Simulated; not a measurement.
A crystal relaxed with r2SCAN has space group P4/mmm (No. 123) and a = 3.944 Å, c = 5.568 Å.

| atom | site | x | y | z |
| --- | --- | --- | --- | --- |
| Xx | 1a | 0.0000 | 0.0000 | 0.0000 |
| Cd | 1b | 0.0000 | 0.0000 | 0.5000 |
| Se | 1d | 0.5000 | 0.5000 | 0.5000 |
| Cd | 1c | 0.5000 | 0.5000 | 0.0000 |

r2SCAN gives an indirect gap of 0.12 eV, from R to M; the least direct gap is 1.08 eV at Γ. The HSE06 gap is indirect, 0.48 eV (R to M), below the direct gap of 1.49 eV at Γ. With PBE the bands overlap by 0.35 eV (counted from 1, band 31 peaks at R and band 32 bottoms out at M): no gap. Meshes: r2SCAN 6×6×6, HSE06 4×4×4, PBE 6×6×6.

Q: Which element is Xx?
A. S
B. O
C. Te

A: A. Xx is S: an ordered 4-atom cell of Cd2SeS on the rocksalt lattice (P4/mmm). S has 6 Cd at 2.78–2.79 Å; Cd has 2 S at 2.78 Å and 4 Se at 2.79 Å; Se has 6 Cd at 2.78–2.79 Å; Cd has 2 Se at 2.78 Å and 4 S at 2.79 Å.

Values at 0 K without nuclear motion; spin polarisation is off, and the phase may be a hypothetical one.

The runs are scalar-relativistic, without spin-orbit coupling.

Overlapping bands make a metal at that level, for which these meshes are coarse; small forces, stresses and energy differences are uncertain. A small overlap in a semilocal functional can be an artefact that a hybrid or GW lifts.

The meshes of the hybrids are coarse, so their gaps aren't converged to the digits shown.

Wall-clock times with 4 atoms in the input: PBE band structure, 12 s; r2SCAN single point, 19 s; PBE relaxation, 19 s; r2SCAN relaxation, 56 s; HSE06 single point, 2.7 min. They ran on 2 threads (processor not recorded). This isn't a like-for-like benchmark. The program was a development build.
